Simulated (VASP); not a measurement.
# SrO in VASP: work function with PBEsol

Aim: the work function of SrO with PBEsol.

Program: VASP 6.6.1. These are calculated values, not measurements. Logs are shortened: lines on timing, memory, paths and dates and some standing lists are left out, and cuts for length are marked.

## 1. The slab as given

The cell holds a slab with vacuum, 16 atoms: a = 3.629 Å, b = 5.133 Å, c = 26.702 Å, α = 90.00°, β = 90.00°, γ = 90.00°.

The cell was built by a generator and needn't be a form met in nature.

## 2. Work function, PBEsol

The input, INCAR:

```
SYSTEM = SrO
ALGO = Fast
DIPOL = 0.5 0.5 0.500
EDIFF = 1E-6
ENCUT = 520
GGA = PS
IDIPOL = 3
ISIF = 2
ISMEAR = 0
KPAR = 4
LASPH = .TRUE.
LCHARG = .TRUE.
LDIPOL = .TRUE.
LREAL = .FALSE.
LVACPOTAV = .TRUE.
LVHAR = .TRUE.
LWAVE = .FALSE.
NELM = 80
PREC = Accurate
SIGMA = 0.03
```

The input, KPOINTS:

```
k-points
0
G
  7 5 1
  0 0 0
```

The input, POSCAR:

```
SrO                                     
1.0
    3.6292397100      0.0000000000      0.0000000000
    0.0000000000      5.1325200000      0.0000000000
    0.0000000000      0.0000000000     26.7023366800
  Sr              O             
     8     8
Direct
     0.0000000000000000    0.0000000000000000    0.2650386873074402
     0.5000000000000000    0.5000000000000000    0.3276647902871329
     0.0000000000000000    0.0000000000000000    0.3984276498423885
     0.5000000000000000    0.5000000000000000    0.4657765217398571
     0.0000000000000000    0.0000000000000000    0.5342234782601430
     0.5000000000000000    0.5000000000000000    0.6015723501576118
     0.0000000000000000    0.0000000000000000    0.6723352097128672
     0.5000000000000000    0.5000000000000000    0.7349613126925597
     0.0000000000000000    0.5000000000000000    0.2693937655415888
     0.5000000000000000    0.0000000000000000    0.3244690408139366
     0.0000000000000000    0.5000000000000000    0.4009504804821803
     0.5000000000000000    0.0000000000000000    0.4636525935347707
     0.0000000000000000    0.5000000000000000    0.5363474064652290
     0.5000000000000000    0.0000000000000000    0.5990495195178196
     0.0000000000000000    0.5000000000000000    0.6755309591860632
     0.5000000000000000    0.0000000000000000    0.7306062344584110
```

Potentials or basis: VASP PAW PBE potentials, release 64 (Sr_sv, O).

Launch:

```sh
cat potpaw_PBE.64/Sr_sv/POTCAR potpaw_PBE.64/O/POTCAR > POTCAR
mpirun -np 4 vasp_std > vasp.out
```

OUTCAR:

```text
SYSTEM = SrO
   EDIFF = 1E-6
   ENCUT = 520
   GGA = PS
   ISIF = 2
   ISMEAR = 0
   LASPH = .TRUE.
   LREAL = .FALSE.
   NELM = 80
   PREC = Accurate

 ion  position               nearest neighbor table
   1  0.000  0.000  0.265-  10 2.41  10 2.41   9 2.57   9 2.57   2 3.56   2 3.56   2 3.56   2 3.56
                             3 3.56   3 5.09   3 5.09
   2  0.500  0.500  0.328-   9 2.39   9 2.39  10 2.57  10 2.57  11 2.67  11 2.67   1 3.56   1 3.56
                             1 3.56   1 3.56   3 3.67   3 3.67   3 3.67   3 3.67   4 3.69
   3  0.000  0.000  0.398-  12 2.52  12 2.52  11 2.57  11 2.57  10 2.68  10 2.68   1 3.56   4 3.62
                             4 3.62   4 3.62   4 3.62   5 3.63   2 3.67   2 3.67   2 3.67   2 3.67
   4  0.500  0.500  0.466-  11 2.51  11 2.51  12 2.57  12 2.57  13 2.62  13 2.62   3 3.62   3 3.62
                             3 3.62   3 3.62   6 3.63   5 3.64   5 3.64   5 3.64   5 3.64   2 3.69
   5  0.000  0.000  0.534-  14 2.51  14 2.51  13 2.57  13 2.57  12 2.62  12 2.62   6 3.62   6 3.62
                             6 3.62   6 3.62   3 3.63   4 3.64   4 3.64   4 3.64   4 3.64   7 3.69
   6  0.500  0.500  0.602-  13 2.52  13 2.52  14 2.57  14 2.57  15 2.68  15 2.68   8 3.56   5 3.62
                             5 3.62   5 3.62   5 3.62   4 3.63   7 3.67   7 3.67   7 3.67   7 3.67
   7  0.000  0.000  0.672-  16 2.39  16 2.39  15 2.57  15 2.57  14 2.67  14 2.67   8 3.56   8 3.56
                             8 3.56   8 3.56   6 3.67   6 3.67   6 3.67   6 3.67   5 3.69
   8  0.500  0.500  0.735-  15 2.41  15 2.41  16 2.57  16 2.57   7 3.56   7 3.56   7 3.56   7 3.56
                             6 3.56   6 5.09   6 5.09
   9  0.000  0.500  0.269-   2 2.39   2 2.39   1 2.57   1 2.57
  10  0.500  0.000  0.324-   1 2.41   1 2.41   2 2.57   2 2.57   3 2.68   3 2.68
  11  0.000  0.500  0.401-   4 2.51   4 2.51   3 2.57   3 2.57   2 2.67   2 2.67
  12  0.500  0.000  0.464-   3 2.52   3 2.52   4 2.57   4 2.57   5 2.62   5 2.62
  13  0.000  0.500  0.536-   6 2.52   6 2.52   5 2.57   5 2.57   4 2.62   4 2.62
  14  0.500  0.000  0.599-   5 2.51   5 2.51   6 2.57   6 2.57   7 2.67   7 2.67
  15  0.000  0.500  0.676-   8 2.41   8 2.41   7 2.57   7 2.57   6 2.68   6 2.68
  16  0.500  0.000  0.731-   7 2.39   7 2.39   8 2.57   8 2.57

  LATTYP: Found a simple orthorhombic cell.
 ALAT       =     3.6292397100
 B/A-ratio  =     1.4142135571
 C/A-ratio  =     7.3575566272

  Lattice vectors:

 A1 = (   3.6292397100,   0.0000000000,   0.0000000000)
 A2 = (   0.0000000000,   5.1325200000,   0.0000000000)
 A3 = (   0.0000000000,   0.0000000000,  26.7023366800)

Analysis of symmetry for initial positions (statically):
=====================================================================
 Subroutine PRICEL returns:
 Original cell was already a primitive cell.

[... 153 lines left out ...]
   ISMEAR =     0;   SIGMA  =   0.03  broadening in eV -4-tet -1-fermi 0-gaus
   EFERMI_NEDOS =   21; number of points for ismear=-14 and -15
   IALGO  =     68    algorithm
   IMIX   =      4    mixing-type and parameters
     AMIX     =   0.40;   BMIX     =  1.00
     AMIX_MAG =   1.60;   BMIX_MAG =  1.00
  volume/ion in A,a.u.               =      31.09       209.78
  Fermi-wavevector in a.u.,A,eV,Ry     =   1.041309  1.967789 14.753130  1.084324
  Thomas-Fermi vector in A             =   2.175924
   LORBIT       =      0    0 simple, 1 ext, 2 COOP (PROOUT), +10 PAW based schemes
   GGA     = PS    functional components
   LHFCALC =     F    Hartree Fock is set to
   AEXX    =    0.0000 exact exchange contribution
   IVDW    =     0    specifies the selected vdW correction
   LEPSILON=     F    determine dielectric tensor
   LRPA    =     F    only Hartree local field effects (RPA)
 non-spin polarized calculation
 RMM-DIIS sequential band-by-band and
 Gauss-broadening in eV      SIGMA  =   0.03
  energy-cutoff  :      520.00
  volume of cell :      497.39
 maximum number of plane-waves:     13449
 NGX is ok and might be reduce to    28
   NGX = 13   NGY = 19   NGZ = 99

 number of electron     128.0000042 magnetization

 dipolmoment           0.000000      0.000000      0.000000 electrons x Angstroem

 Free energy of the ion-electron system (eV)
  ---------------------------------------------------
  ext. energy  EPLUGINS =         0.00000000
  ---------------------------------------------------
  free energy    TOTEN  =       -98.22758697 eV

  energy without entropy =      -98.22758697  energy(sigma->0) =      -98.22758697

 E-fermi :  -0.1257     XC(G=0):  -6.1244

 val. band max:       -0.3534294816   @ k =   0.0000   0.0000   0.0000
 cond. band min:       1.6007257456   @ k =   0.0000   0.0000   0.0000
 fundamental gap:      1.9541552272
 Fermi energy:        -0.1257325968

 k-point     1 :       0.0000    0.0000    0.0000
  band No.  band energies     occupation
      1     -34.0493      2.00000
      2     -34.0493      2.00000
      3     -33.2603      2.00000
      4     -33.2506      2.00000
      5     -32.9715      2.00000
      6     -32.8898      2.00000
[... 937 lines left out ...]
     75       6.0164      0.00000
     76       6.1359      0.00000

------------------------ aborting loop because EDIFF is reached ----------------------------------------

  FORCE on cell =-STRESS in cart. coord.  units (eV):
  Direction    XX          YY          ZZ          XY          YZ          ZX
  --------------------------------------------------------------------------------------
  -------------------------------------------------------------------------------------
  Total        4.4549003     -7.5920135     -0.2899670      0.0000000      0.0000000      0.0000000
  in kB       14.3500364    -24.4552429     -0.9340359      0.0000000      0.0000000      0.0000000
  external PRESSURE =      -3.6797475 kB  Pullay stress =       0.0000000 kB

 VOLUME and BASIS-vectors are now :
 -----------------------------------------------------------------------------
  energy-cutoff  :      520.00
  volume of cell :      497.39
      direct lattice vectors                 reciprocal lattice vectors
     3.629239710  0.000000000  0.000000000     0.275539804  0.000000000  0.000000000
     0.000000000  5.132520000  0.000000000     0.000000000  0.194836065  0.000000000
     0.000000000  0.000000000 26.702336680     0.000000000  0.000000000  0.037449906

 POSITION                                       TOTAL-FORCE (eV/Angst)
 -----------------------------------------------------------------------------------
      0.00000      0.00000      7.07715         0.000000      0.000000     -0.001214
      1.81462      2.56626      8.74942         0.000000      0.000000      0.005239
      0.00000      0.00000     10.63895         0.000000      0.000000      0.008067
      1.81462      2.56626     12.43732         0.000000      0.000000     -0.006052
      0.00000      0.00000     14.26502         0.000000      0.000000      0.006052
      1.81462      2.56626     16.06339         0.000000      0.000000     -0.008067
[... 8 lines left out ...]
      0.00000      2.56626     18.03826         0.000000      0.000000     -0.001426
      1.81462      0.00000     19.50889         0.000000      0.000000     -0.005766
 -----------------------------------------------------------------------------------
    total drift:                                0.000000      0.000000      0.000000

  FREE ENERGIE OF THE ION-ELECTRON SYSTEM (eV)
  ---------------------------------------------------
  free  energy   TOTEN  =       -98.2275869735 eV

  energy  without entropy=      -98.2275869735  energy(sigma->0) =      -98.22758697

 vacuum level on the upper side and lower side of the slab         2.859         2.859
```

OSZICAR:

```text
N       E                     dE             d eps       ncg     rms          rms(c)
DAV:   1     0.114188076479E+04    0.11419E+04   -0.63563E+04  1944   0.150E+03
DAV:   2     0.194305521236E+02   -0.11225E+04   -0.10840E+04  2308   0.386E+02
DAV:   3    -0.109775344676E+03   -0.12921E+03   -0.12826E+03  2304   0.116E+02
[... 21 lines left out ...]
RMM:  25    -0.982275333996E+02   -0.36075E-04   -0.58855E-05  2833   0.171E-02    0.447E-03
RMM:  26    -0.982275811386E+02   -0.47739E-04   -0.43239E-05  2747   0.139E-02    0.417E-03
RMM:  27    -0.982275851098E+02   -0.39712E-05   -0.21291E-05  2465   0.103E-02    0.172E-03
RMM:  28    -0.982275862290E+02   -0.11191E-05   -0.12254E-05  2185   0.793E-03    0.148E-03
RMM:  29    -0.982275869735E+02   -0.74457E-06   -0.74023E-06  1960   0.618E-03
   1 F= -.98227587E+02 E0= -.98227587E+02  d E =-.464334E-28
```

Run time: 4.3 min. Hardware: 4 MPI ranks of Intel Xeon 6975P-C (Granite Rapids), shared host; peak memory 0.7 GiB.

Results:

```
Free energy                            : -98.2276 eV
Largest force                          : 0.008 eV/Å
Band gap on the k mesh                 : 1.95 eV, direct
Ionisation potential of the upper face : 3.21 eV
```

Forces in eV/Å, atoms in the order of the input:
```
Sr   0.000  0.000 -0.001
Sr   0.000  0.000  0.005
Sr   0.000  0.000  0.008
Sr   0.000  0.000 -0.006
Sr   0.000  0.000  0.006
Sr   0.000  0.000 -0.008
Sr   0.000  0.000 -0.005
Sr   0.000  0.000  0.001
O    0.000  0.000  0.006
O    0.000  0.000  0.001
O    0.000  0.000 -0.003
O    0.000  0.000 -0.007
O    0.000  0.000  0.007
O    0.000  0.000  0.003
O    0.000  0.000 -0.001
O    0.000  0.000 -0.006
```

Caveat: the PAW data sets were made with another functional, which shifts forces and pressure a little.
